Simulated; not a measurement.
The calculation used DFT PBE, scalar-relativistic, plane waves, PAW. All cells share a 420 eV cutoff and Γ-centred k meshes spaced about 0.3 Å⁻¹ or finer (0.25 for metals, 2π included). No spin polarisation.

These are static total energies at zero pressure.

Two forms of Mg3ZrN were relaxed alike.

A.

```
CELL_PARAMETERS angstrom
3.20479 0.00000 0.00000
0.00000 3.20479 0.00000
0.00000 0.00000 8.79735
ATOMIC_POSITIONS crystal
Mg 0.50000 0.50000 0.74328
Mg 0.50000 0.50000 0.25672
Mg 0.00000 0.00000 0.50000
Zr 0.00000 0.00000 0.00000
N 0.50000 0.50000 0.00000
```

B.

```
CELL_PARAMETERS angstrom
3.23468 0.00000 0.00000
0.00000 3.23468 0.00000
0.00000 0.00000 17.70332
ATOMIC_POSITIONS crystal
Mg 0.50000 0.00000 0.80768
Mg 0.00000 0.50000 0.19232
Mg 0.50000 0.00000 0.56268
Mg 0.00000 0.50000 0.43732
Mg 0.00000 0.50000 0.68671
Mg 0.50000 0.00000 0.31329
Zr 0.00000 0.50000 0.93752
Zr 0.50000 0.00000 0.06248
N 0.50000 0.00000 0.93643
N 0.00000 0.50000 0.06357
```

Problem. Which is lower in energy, and by how much?

Solution. B is lower, by 107 meV/atom. A has space group P4/mmm (No. 123), 18.1 Å³/atom and no gap on its mesh; B has space group P4/nmm (No. 129), 18.5 Å³/atom and no gap. Counting Mg or Zr atoms around N (for each partner element, those within 1.25 times its shortest distance or 1.15 times the sum of covalent radii, where it is the nearest in units of that sum or under 1.3; a plus sign parts groups by distance over the sum of covalent radii), A has N 4+2 and B has N 5+1. Both come from trial cells of a structure search.

Trial moments fell under 0.15 μB along the way in P4/mmm and P4/nmm; another start might hold them. With atoms moved at random, B came back. A had no clear such test and can be a saddle point.

Wall time of the runs, where recorded: PBE single point (2 runs, 5 to 10 atoms), 11 to 19 s each on one thread; PBE cell relaxation (2 runs, 5 to 10 atoms), 67 s to 3.5 min each on one thread; PBE phonon run, 16 min on 3 threads. They ran on Intel Xeon at 2.7 GHz. Launch command of the longest: `dft run input.yaml --threads 3 --pin off --max-ram 7680MiB --backend cpu --events-out ev --progress --plain --runs-dir out`. Each time covers all that its run computed. The hosts were shared, and the program was a development build.
